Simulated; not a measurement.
**Convergence notes, G0W0 on MgBr2 (CdI2 type)**

MgBr2, CdI2 type, relaxed with r2SCAN+rVV10; one-shot G0W0 without spin-orbit coupling. The values are computed, spin-unpolarised, and not measurements.

```yaml
crystal:
  lattice:
    - [3.82742, 0.00000, 0.00000]
    - [-1.91371, 3.31464, 0.00000]
    - [0.00000, 0.00000, 6.26934]
  atoms:
    - { symbol: Mg, position: [0.00000, 0.00000, 0.00000] }
    - { symbol: Br, position: [0.33333, 0.66667, 0.23923] }
    - { symbol: Br, position: [0.66667, 0.33333, 0.76077] }
```

Gaps are read over the mesh points alone. G0W0 here is at a finite number of bands, screening cutoff and k mesh, not at the basis limit.
```tsv
start	potentials	frequency model	mesh	empty bands	screening cutoff (eV)	Kohn-Sham gap (eV)	G0W0 gap (eV)	rough cost
PBE	PAW	contour deformation	6×6×2	129	80	4.36	6.38	40 core-seconds
PBE	PAW	contour deformation	6×6×2	299	140	4.36	6.56	4 core-minutes
PBE	PAW	contour deformation	6×6×2	549	210	4.36	6.63	16 core-minutes
HSE06	PAW	contour deformation	6×6×2	299	140	5.59	7.12	7 core-minutes
LDA	PAW	contour deformation	6×6×2	299	140	4.01	6.38	3 core-minutes
r2SCAN	PAW	contour deformation	6×6×2	299	140	5.20	6.95	4 core-minutes
PBE	PAW	Godby-Needs pole	6×6×2	299	140	4.36	6.53	6 core-minutes
PBE	PAW	contour deformation	6×6×4	129	80	4.36	6.37	2.4 core-minutes
PBE	norm-conserving	contour deformation	6×6×2	299	140	4.36	6.48	7 core-minutes
```

Over the mesh points the PBE gap of 4.36 eV becomes a quasiparticle gap of 6.63 eV (direct at Γ), a change of +2.27 eV. Renormalisation factors Z lie between 0.79 and 0.84.

Raising bands and cutoff together moves the gap by +0.18 eV (80 to 140 eV), then +0.07 eV (140 to 210 eV); the last step is still large, so the basis limit isn't reached. Starting from HSE06 (5.59 eV against PBE's 4.36 eV) gives 7.12 eV, +0.56 eV from G0W0@PBE at the same screening cutoff. Starting from LDA (4.01 eV against PBE's 4.36 eV) gives 6.38 eV, -0.18 eV from G0W0@PBE at the same screening cutoff. Starting from r2SCAN (5.20 eV against PBE's 4.36 eV) gives 6.95 eV, +0.39 eV from G0W0@PBE at the same screening cutoff. The Godby-Needs plasmon pole differs from contour deformation by -0.03 eV. A 6×6×4 mesh in place of 6×6×2 changes the opening over PBE by -0.01 eV (the gap on the mesh by -0.01 eV). Norm-conserving potentials (wave cutoff 1143 eV against 420 eV) shift the quasiparticle gap by -0.08 eV and the PBE gap by 0.00 eV. r2SCAN runs take a wave cutoff of 500 eV.

Hardware for the timed runs behind this: 2 threads of Arm Neoverse V2. The hosts were shared with other jobs. The program was a development build.
